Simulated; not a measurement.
# GaAs (F-43m): modes against biaxial strain in the (001) plane

Aim: how do the optical modes of GaAs (F-43m) shift and split under this strain?

Calculated with an electronic-structure code; DFT LDA, scalar-relativistic, plane waves, PAW; PAW set soft_1.

**1. The starting structure**

Symmetry: F-43m, No. 216, cubic system. Conventional cell: a = 5.654 Å, b = 5.654 Å, c = 5.654 Å, α = 90.00°, β = 90.00°, γ = 90.00°. Nearest to Ga lie 4 As at 2.45 Å. Nearest to As lie 4 Ga at 2.45 Å. Farther neighbours are not listed.

Coordinates:

```cif
data_structure
_symmetry_space_group_name_H-M 'P 1'
_symmetry_Int_Tables_number 1
_cell_length_a 3.9978
_cell_length_b 3.9978
_cell_length_c 3.9978
_cell_angle_alpha 60.000
_cell_angle_beta 60.000
_cell_angle_gamma 60.000
_cell_volume 45.18
loop_
_atom_site_label
_atom_site_type_symbol
_atom_site_fract_x
_atom_site_fract_y
_atom_site_fract_z
_atom_site_occupancy
Ga1 Ga 0.00000 0.00000 0.00000 1
As2 As 0.75000 0.75000 0.75000 1
```

**2. Relaxation**

The cell and atoms are relaxed, since residual forces and stress would shift the frequencies.

input.yaml

```yaml
crystal:
  lattice:
    - [0.0, 2.82685, 2.82685]
    - [2.82685, 0.0, 2.82685]
    - [2.82685, 2.82685, 0.0]
  atoms:
    - { symbol: Ga, position: [0.0, 0.0, 0.0] }
    - { symbol: As, position: [0.75, 0.75, 0.75] }
kpoints:
  mp_grid: { grid: [12, 12, 12] }
hamiltonian:
  xc: lda
  pseudopotentials: { kind: paw, paw: { folder: soft_1 }, xc_functional: pbe }
scf:
  occupations: { method: gaussian, width: 0.01 }
output:
  forces: true
  stress: true
  eigenvalues: true
relax:
  adjacent_minimum: "off"
  f_tol: 0.005
  max_steps: 80
  cell: { stress_tol: 0.05 }
```

The run is started by

```sh
> dft run input.yaml --threads 4 --pin off --max-ram 10240MiB --backend cpu --events-out ev --progress --plain --runs-dir out
```

Numbers of over 12 decimals in the logs are rounded to 6 here.

Log:

```text
Engine: dft, aarch64-unknown-linux-gnu
Pseudopotentials: kind: paw
Pseudopotential: Ga, paw, valence charge 13, recommended cutoff 420 eV (normal), soft_1/Ga.paw
Pseudopotential: As, paw, valence charge 15, recommended cutoff 420 eV (normal), soft_1/As.paw
Functional definition: SPW92
  exchange = slater_x
  correlation = pw_c
Crystal: 2 atoms, lattice volume = 45.179 Å³
Basis set: ecut = 420 eV, 893 PW (Γ)
Bands: 18, of which v1, the nominal top of the filled ones, is band 14 counted from 1 (13 counted from 0)
Symmetry: 24 space group operations
Space group: F-43m (ITA 216), of the structure as read, at distance tolerance 3.6e-5 Å
k-points: 72 of 1728 (time reversal used)
Non-local potential: Ga, projectors of the file, l = 0: 2, l = 1: 2, l = 2: 3, l = 3: 1
Non-local potential: As, projectors of the file, l = 0: 2, l = 1: 2, l = 2: 3, l = 3: 1
PAW form: soft (Blöchl's): semilocal exchange-correlation on the pseudo side does not see the compensation charge
PAW frozen core: Ga, regenerated for the run's functional, and the local potential with it (the file was generated under x = pbe(κ = 0.804, μ = 0.219515), c = pbe(β = 0.066725))
PAW frozen core: As, regenerated for the run's functional, and the local potential with it (the file was generated under x = pbe(κ = 0.804, μ = 0.219515), c = pbe(β = 0.066725))
PAW one-centre angular grid: Ga, 590 points (default); XC on 64 Gauss nodes
PAW one-centre angular grid: As, 590 points (default); XC on 64 Gauss nodes
Initial density: superposition of atomic densities (chi_scale 0.1, normalization cell, long waves kept (reshape's long-wave potential 0.00 eV rms))
Initial wavefunctions: pseudopotential atomic-orbital guess
Functional: x = slater, c = lda
SCF iter   1: F=—  HF=-8481.449952 eV  |F-HF|=—  |Δ(HF+E_count)|=         —  Δρ=4.16e-2  dr2=4.85e-1  ethr=3.10e-3  ⟨swp⟩=6.0  Hψ=6237  notcnv=0
preconditioner: auto → none  [insulator: Δε(μ)=0.359 eV  Ē_g=15.753 eV  σ=0.010 eV  W_gap=1.00  n_scr=14 (ndim 8)  ℏωp=23.4 eV  f_vac=0.001  D(μ)=0.00/eV (n_scr^D=0)  ε∞_Penn≈3.2]
SCF iter   2: F=—  HF=-8481.324398 eV  |F-HF|=—  |Δ(HF+E_count)|=   1.26e-1  Δρ=1.71e-2  dr2=7.67e-2  ethr=1.73e-3  ⟨swp⟩=2.0  Hψ=2160  notcnv=0
SCF iter   3: F=—  HF=-8481.305896 eV  |F-HF|=—  |Δ(HF+E_count)|=   1.85e-2  Δρ=5.67e-3  dr2=7.50e-3  ethr=2.74e-4  ⟨swp⟩=2.2  Hψ=2253  notcnv=0
SCF iter   4: F=—  HF=-8481.299854 eV  |F-HF|=—  |Δ(HF+E_count)|=   6.04e-3  Δρ=1.02e-3  dr2=1.69e-4  ethr=2.68e-5  ⟨swp⟩=2.9  Hψ=2371  notcnv=0
SCF iter   5: F=—  HF=-8481.299864 eV  |F-HF|=—  |Δ(HF+E_count)|=   1.07e-5  Δρ=2.03e-4  dr2=1.96e-5  ethr=6.05e-7  ⟨swp⟩=2.0  Hψ=2585  notcnv=0
SCF iter   6: F=—  HF=-8481.299857 eV  |F-HF|=—  |Δ(HF+E_count)|=   7.85e-6  Δρ=6.17e-5  dr2=1.02e-6  ethr=7.01e-8  ⟨swp⟩=2.0  Hψ=2469  notcnv=0
SCF iter   7: F=—  HF=-8481.299856 eV  |F-HF|=—  |Δ(HF+E_count)|=   2.68e-7  Δρ=1.49e-5  dr2=3.93e-8  ethr=3.57e-10  ⟨swp⟩=6.0  Hψ=6716  notcnv=0
SCF iter   8: F=-8481.299856 eV  HF=-8481.299856 eV  |F-HF|=5.37e-9  |Δ(HF+E_count)|=   1.77e-8  Δρ=3.41e-6  dr2=2.38e-9  ethr=1.40e-10  ⟨swp⟩=4.3  Hψ=4780  notcnv=0
SCF 1 converged in 8 iterations: F = -8481.299856 eV  dr2 = 2.38e-9
  greatest PAW one-centre occupation: 0.999 electrons in one spin orbital (limit 2), on the As atom at site 1 (counted from 0), in its partial waves of l = 2
relax step   1: F+E_penalty+E_count = -8481.29985633 eV  Δ(F+E_penalty+E_count) = +0.000e0 eV  max|allowed force component| = 2.566e-18 eV/Å  Δτ_max = 0.0000 Å  P = -1.878 GPa  Ω = 45.179 Å³  (8 SCF iters, dr2 threshold 1.00e-7 eV, accepted)
Crystal: 2 atoms, lattice volume = 44.191 Å³
Basis set: ecut = 420 eV, 869 PW (Γ)
Initial density: handed on by an earlier stage of this run
Initial wavefunctions: those handed on with the density
iter 1 solved again at ethr=1.98e-6 eV; its pass at ethr=3.10e-3 eV (dr2=5.55e-4 eV) is discarded
SCF iter   1: F=—  HF=-8481.307146 eV  |F-HF|=—  |Δ(HF+E_count)|=         —  Δρ=1.03e-3  dr2=5.48e-4  ethr=1.98e-6  ⟨swp⟩=2.1  Hψ=8613  notcnv=0
preconditioner: auto → none  [insulator: Δε(μ)=0.456 eV  Ē_g=15.581 eV  σ=0.010 eV  W_gap=1.00  n_scr=14 (ndim 8)  ℏωp=23.7 eV  f_vac=0.064  D(μ)=0.00/eV (n_scr^D=0)  ε∞_Penn≈3.3]
SCF iter   2: F=—  HF=-8481.307003 eV  |F-HF|=—  |Δ(HF+E_count)|=   1.44e-4  Δρ=4.15e-4  dr2=7.22e-5  ethr=1.96e-6  ⟨swp⟩=2.1  Hψ=1523  notcnv=0
SCF iter   3: F=—  HF=-8481.306990 eV  |F-HF|=—  |Δ(HF+E_count)|=   1.21e-5  Δρ=1.22e-4  dr2=3.44e-6  ethr=2.58e-7  ⟨swp⟩=2.0  Hψ=2240  notcnv=0
SCF iter   4: F=—  HF=-8481.306988 eV  |F-HF|=—  |Δ(HF+E_count)|=   2.21e-6  Δρ=2.97e-5  dr2=2.24e-7  ethr=1.23e-8  ⟨swp⟩=2.0  Hψ=2304  notcnv=0
SCF iter   5: F=-8481.306988 eV  HF=-8481.306988 eV  |F-HF|=5.43e-8  |Δ(HF+E_count)|=   5.02e-8  Δρ=1.10e-5  dr2=4.57e-8  ethr=7.14e-10  ⟨swp⟩=5.0  Hψ=5958  notcnv=0
SCF 2 converged in 5 iterations: F = -8481.306988 eV  dr2 = 4.57e-8
relax step   2: F+E_penalty+E_count = -8481.30698825 eV  Δ(F+E_penalty+E_count) = -7.132e-3 eV  max|allowed force component| = 1.344e-17 eV/Å  Δτ_max = 0.0000 Å  P = -0.351 GPa  Ω = 44.191 Å³  energy of the carried Pulay correction = +1.564e-4 eV  (5 SCF iters, dr2 threshold 2.00e-7 eV, accepted)
Crystal: 2 atoms, lattice volume = 43.970 Å³
iter 1 solved again at ethr=1.04e-7 eV; its pass at ethr=3.10e-3 eV (dr2=2.92e-5 eV) is discarded
SCF iter   1: F=—  HF=-8481.307264 eV  |F-HF|=—  |Δ(HF+E_count)|=         —  Δρ=2.38e-4  dr2=2.89e-5  ethr=1.04e-7  ⟨swp⟩=2.1  Hψ=7558  notcnv=0
preconditioner: auto → none  [insulator: Δε(μ)=0.493 eV  Ē_g=15.597 eV  σ=0.010 eV  W_gap=1.00  n_scr=14 (ndim 8)  ℏωp=23.8 eV  f_vac=0.064  D(μ)=0.00/eV (n_scr^D=0)  ε∞_Penn≈3.3]
SCF iter   2: F=—  HF=-8481.307257 eV  |F-HF|=—  |Δ(HF+E_count)|=   7.19e-6  Δρ=9.64e-5  dr2=3.85e-6  ethr=1.03e-7  ⟨swp⟩=2.5  Hψ=1848  notcnv=0
SCF iter   3: F=—  HF=-8481.307256 eV  |F-HF|=—  |Δ(HF+E_count)|=   5.60e-7  Δρ=3.27e-5  dr2=2.39e-7  ethr=1.38e-8  ⟨swp⟩=3.0  Hψ=2703  notcnv=0
SCF iter   4: F=-8481.307256 eV  HF=-8481.307256 eV  |F-HF|=5.56e-9  |Δ(HF+E_count)|=   1.64e-7  Δρ=7.29e-6  dr2=1.45e-8  ethr=7.14e-10  ⟨swp⟩=5.2  Hψ=6013  notcnv=0
SCF 3 converged in 4 iterations: F = -8481.307256 eV  dr2 = 1.45e-8
relax step   3: F+E_penalty+E_count = -8481.30725582 eV  Δ(F+E_penalty+E_count) = -2.676e-4 eV  max|allowed force component| = 1.344e-17 eV/Å  Δτ_max = 0.0000 Å  P = +0.018 GPa  Ω = 43.970 Å³  energy of the carried Pulay correction = +1.920e-4 eV  (4 SCF iters, dr2 threshold 2.00e-7 eV, accepted)
Initial wavefunctions: pseudopotential atomic-orbital guess (no wavefunctions were taken with the density)
iter 1 solved again at ethr=2.86e-7 eV; its pass at ethr=3.10e-3 eV (dr2=8.00e-5 eV) is discarded
SCF iter   1: F=—  HF=-8481.307065 eV  |F-HF|=—  |Δ(HF+E_count)|=         —  Δρ=2.67e-5  dr2=1.27e-7  ethr=2.86e-7  ⟨swp⟩=3.0  Hψ=9578  notcnv=0
preconditioner: auto → none  [insulator: Δε(μ)=0.492 eV  Ē_g=15.594 eV  σ=0.010 eV  W_gap=1.00  n_scr=14 (ndim 8)  ℏωp=23.8 eV  f_vac=0.067  D(μ)=0.00/eV (n_scr^D=0)  ε∞_Penn≈3.3]
SCF iter   2: F=—  HF=-8481.307065 eV  |F-HF|=—  |Δ(HF+E_count)|=   5.16e-7  Δρ=1.83e-5  dr2=6.26e-8  ethr=4.55e-10  ⟨swp⟩=2.1  Hψ=2159  notcnv=0
SCF iter   3: F=—  HF=-8481.307065 eV  |F-HF|=—  |Δ(HF+E_count)|=  2.96e-10  Δρ=2.28e-6  dr2=1.80e-9  ethr=2.24e-10  ⟨swp⟩=2.1  Hψ=1904  notcnv=0
SCF iter   4: F=—  HF=-8481.307065 eV  |F-HF|=—  |Δ(HF+E_count)|=   5.11e-9  Δρ=1.07e-6  dr2=2.68e-10  ethr=6.42e-12  ⟨swp⟩=2.0  Hψ=2307  notcnv=0
SCF iter   5: F=-8481.307065 eV  HF=-8481.307065 eV  |F-HF|=7.28e-12  |Δ(HF+E_count)|=  1.00e-10  Δρ=2.33e-7  dr2=1.71e-11  ethr=1.00e-12  ⟨swp⟩=4.1  Hψ=6904  notcnv=0
SCF 4 converged in 5 iterations: F = -8481.307065 eV  dr2 = 1.71e-11
relax step   4: F+E_penalty+E_count = -8481.30706505 eV  Δ(F+E_penalty+E_count) = +1.908e-4 eV  max|allowed force component| = 1.279e-17 eV/Å  Δτ_max = 0.0000 Å  P = +0.017 GPa  Ω = 43.970 Å³  stress off target by 1.69e-2 GPa  SCF on the basis re-selected at this cell (its energy is not comparable with the rows above)  (5 SCF iters)
basis re-selected at this cell: Δ(F+E_penalty+E_count) = +1.908e-4 eV, ΔP = -0.001 GPa vs the last step (what re-selecting the basis moved, of the pressure what is left beyond the Pulay correction that the steps carried, after the strain that the cell walked since its last selection, with what the two solves' SCF thresholds leave and, on support functions, any second-order correction that the steps lacked; it is no m [...]
SCF converged after 5 iterations
Free energy (F): -8481.307065 eV
Harris-Foulkes:  -8481.307065 eV  (|F-HF|=7.28e-12)
Internal energy: -8481.307065 eV  (E = F + TS)
E sigma→0 (E₀):  -8481.307065 eV
Fermi energy:    8.222183 eV
--- Per-component energies (eV) ---
  E_band       = -322.453382
  E_kinetic    = 211.345200
  E_local      = -3627.653557  (includes V_loc(G=0)·N_el)
  E_nonlocal   = -481.089220
  E_hartree    = 2116.957866
  E_xc         = -133.899511
  E_vxc        = -131.202580  (∫ρ·V_xc dr)
  E_paw        = -3847.518827  (= ΣΔE_a)
  E_vpaw       = -527.768641  (= ΣTr[D̂ρ^β])
  E_aug_tail   = -0.000221  (compensation charges beyond the density's cutoff)
  E_ewald      = -2723.252505
  E_core_change = 3.803710  (= ΣΔE_core)
  E_smearing   = -0.000000  (= −TS)
  E_closure    = 0.000000  (closes the sum)
  Σ components = -8481.307065   (vs F -8481.307065, Δ=0.00e0)
--- Forces (eV/Å), atoms counted from 1 ---
  atom   1  Ga    -0.00000000    -0.00000000    -0.00000000
  atom   2  As     0.00000000     0.00000000    -0.00000000
  max |Σ_I F_I| component: 2.47e-17 eV/Å
--- Stress (GPa, compression-positive) ---
        0.016942       0.000000       0.000000
        0.000000       0.016942       0.000000
        0.000000       0.000000       0.016942
  P = ⅓ Tr σ = 0.0169 GPa (0.169 kbar)
--- Band table (eV; the first three rows and the last of 72) ---
  k-point 0: bands = [... 10 lower, -5.0030, 7.9759, 7.9759, 7.9759, 8.4682, 11.6729, 11.6729, 11.6729]
  k-point 1: bands = [... 10 lower, -4.9180, 6.7243, 7.8566, 7.8566, 9.3254, 11.8268, 11.8481, 11.8481]
  k-point 2: bands = [... 10 lower, -4.6704, 5.1886, 7.5776, 7.5776, 9.5749, 12.2376, 12.2376, 12.6382]
  k-point 71: bands = [... 10 lower, -2.3288, 1.1766, 4.2924, 4.4830, 12.6303, 12.6404, 13.3673, 13.9476]
--- Relaxed structure (3 steps of the walk, 3 accepted, 1 SCFs on fresh bases) ---
  F+E_penalty+E_count = -8481.30706505 eV   max|allowed force component| = 1.279e-17 eV/Å   (the final SCF, on the basis selected at the relaxed cell)
  cell:  # Å, volume = 43.9695 Å³
    - [0, 2.801392, 2.801392]
    - [2.801392, 0, 2.801392]
    - [2.801392, 2.801392, 0]
  atoms:
    - { symbol: Ga, position: [0, 0, 0] }
    - { symbol: As, position: [0.750000, 0.750000, 0.750000] }
```

Run time: 5.6 s. Hardware: 4 threads of Arm Neoverse V2, shared host; peak memory 0.4 GiB.

Step by step:

```csv
step,energy less that of the first step (eV),largest force component (eV/Å),pressure (GPa),volume (Å³)
1,0.0000,0.0000,-1.88,45.18
2,-0.0071,0.0000,-0.35,44.19
3,-0.0074,0.0000,0.02,43.97
4*,-0.0072,0.0000,0.02,43.97
```

Relaxation steps marked * repeat the geometry before them on a plane-wave basis chosen anew for their cell, so energy and pressure can jump there.

Forces are held to the 24 operations that the run works with; a distortion that breaks them can't arise in this run.

```csv
"conventional cell, symmetrised",before,after,change
a (Å),5.654,5.603,-0.9 %
b (Å),5.654,5.603,-0.9 %
c (Å),5.654,5.603,-0.9 %
volume (Å³/atom),22.59,21.98,-2.7 %
```

The relaxed structure:

```
Ga As
1.0
     0.00000    2.80139    2.80139
     2.80139    0.00000    2.80139
     2.80139    2.80139    0.00000
Ga As
1 1
Direct
  0.00000 0.00000 0.00000
  0.75000 0.75000 0.75000
```

This step gave:

```
pressure          : 0.01694 GPa
gap on the k-mesh : 0.4923 eV
volume per atom   : 21.98 Å³
```

In this step the volume went from 22.59 to 21.98 Å³/atom.

**3. Tight relaxation**

A first tight relaxation and response on 12×12×12 k points, not shown, drew a warning on the mesh, so the tight relaxation is repeated on 20×20×20 points.

input.yaml, the sections that differ from step 2:

```yaml
crystal:
  lattice:
    - [0.0, 2.8015629858, 2.8015629858]
    - [2.8015629858, 0.0, 2.8015629858]
    - [2.8015629858, 2.8015629858, 0.0]
  atoms:
    - { symbol: Ga, position: [0.0, 0.0, 0.0] }
    - { symbol: As, position: [0.75, 0.75, 0.75] }
kpoints:
  mp_grid: { grid: [20, 20, 20] }
scf:
  occupations: { method: fixed }
relax:
  adjacent_minimum: "off"
  f_tol: 0.001
  max_steps: 60
  cell: { stress_tol: 0.01 }
# hamiltonian, output: as in step 2
```

Log:

```text
[...]
Crystal: 2 atoms, lattice volume = 43.978 Å³
Basis set: ecut = 420 eV, 869 PW (Γ)
Bands: 18, of which v1, the nominal top of the filled ones, is band 14 counted from 1 (13 counted from 0)
Symmetry: 24 space group operations
[...]
k-points: 256 of 8000 (time reversal used)
[...]
k-point 255: bands = [... 10 lower, -2.3326, 1.1737, 4.2895, 4.4801, 12.6257, 12.6345, 13.3620, 13.9431]
--- Relaxed structure (2 steps of the walk, 2 accepted, 1 SCFs on fresh bases) ---
[...]
cell:  # Å, volume = 43.9834 Å³
    - [0, 2.801686, 2.801686]
    - [2.801686, 0, 2.801686]
    - [2.801686, 2.801686, 0]
  atoms:
    - { symbol: Ga, position: [0, 0, 0] }
    - { symbol: As, position: [0.750000, 0.750000, 0.750000] }
[key lines of the parts left out:]
SCF converged after 7 iterations
Free energy (F): -8481.307512 eV
Fermi energy:    7.971347 eV
P = ⅓ Tr σ = 0.0024 GPa (0.024 kbar)
```

Wall time 15 s (4 threads); peak memory 0.53 GiB.

Little changed from the start: no atom moved by 0.005 Å and no cell edge by 0.1 %.

This step gave:

| Property | Result |
| --- | --- |
| pressure | 0.002421 GPa |
| gap on the k-mesh | 0.4901 eV |
| volume per atom | 21.99 Å³ |

The forces vanish by symmetry and the pressure is 0.002 GPa, within the tolerances set. The cell now holds 21.99 Å³/atom.

(Part 1 of 3 ends here.)

[Logs are printed without paths, hosts, clocks, repeated set-up lines and the standing remarks that a program may print on its own settings, such as how far it seeks lower states.]

[Hosts, paths, dates, database ids (printed as entryN), source tags and the programs' standing remarks are cut or masked in the printed files.]
